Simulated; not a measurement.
Structure: Al4SbP3 as one 8-atom ordering (P-4m2) on the zincblende lattice, at its r2SCAN minimum. The symmetry is P-4m2 (No. 115, tetragonal); a = 3.997 Å, c = 11.283 Å in the conventional setting, 22.53 Å³ an atom. P has 4 Al at 2.40 Å; Al has 4 P at 2.40 Å; Al has 2 P at 2.40 Å and 2 Sb at 2.60 Å; Sb has 4 Al at 2.60 Å.

3 runs of a plane-wave code on this cell differ in the functional (and in the settings that go with it). Levels are in eV from each run's valence top; v1 is the last filled band, c1 the first empty one.

Run A, mean stress -0.1 GPa (compression positive):

| point | v5 | v3 | v1 | c1 | c2 | c3 |
| --- | --- | --- | --- | --- | --- | --- |
| Γ | -1.81 | -0.65 | -0.12 | 1.39 | 2.03 | 2.41 |
| X | -2.08 | -1.53 | 0.00 | 2.25 | 2.53 | 3.32 |
| M | -3.67 | -2.87 | -2.63 | 1.30 | 1.75 | 2.29 |
| Z | -1.85 | -1.57 | -0.28 | 1.60 | 1.84 | 2.56 |

Run B, mean stress 0.0 GPa (compression positive):

| point | v5 | v3 | v1 | c1 | c2 | c3 |
| --- | --- | --- | --- | --- | --- | --- |
| Γ | -1.73 | -0.64 | -0.12 | 1.08 | 1.66 | 2.06 |
| X | -1.99 | -1.47 | 0.00 | 1.95 | 2.20 | 2.91 |
| M | -3.50 | -2.75 | -2.55 | 0.98 | 1.44 | 1.94 |
| Z | -1.77 | -1.52 | -0.27 | 1.26 | 1.49 | 2.20 |

Run C, mean stress +1.3 GPa (compression positive):

| point | v5 | v3 | v1 | c1 | c2 | c3 |
| --- | --- | --- | --- | --- | --- | --- |
| Γ | -1.64 | -0.60 | -0.11 | 0.80 | 1.36 | 1.69 |
| X | -1.88 | -1.39 | 0.00 | 1.54 | 1.79 | 2.54 |
| M | -3.37 | -2.62 | -2.42 | 0.72 | 1.16 | 1.64 |
| Z | -1.77 | -1.43 | -0.26 | 0.99 | 1.20 | 1.89 |

Q: Match the runs to PBE, r2SCAN, HSE06.

A: A is HSE06, B is r2SCAN, C is PBE. In order of the gap: PBE 0.72, r2SCAN 0.98, HSE06 1.30 eV.

Simulation only: spin-unpolarised, and no claim that this is the phase found in nature.

Spin-orbit coupling is left out, which matters wherever the heavy atoms make up the band edges.

The stress of a hybrid is loosely converged in these runs.

The meshes of the hybrids are coarse, so their gaps aren't converged to the digits shown.

Wall times with 8 atoms in the input: r2SCAN single point, 7.3 s; PBE band structure, 9.1 s; PBE relaxation, 17 s; r2SCAN relaxation, 22 s; HSE06 single point, 71 s. They ran on 4 threads of Arm Neoverse V1. Launch command: `dft run input.yaml --threads 4 --pin off --max-ram 6451MiB --backend cpu --events-out ev --progress --plain --runs-dir out`. This isn't a like-for-like benchmark. The hosts were shared with other jobs. The program was a development build.
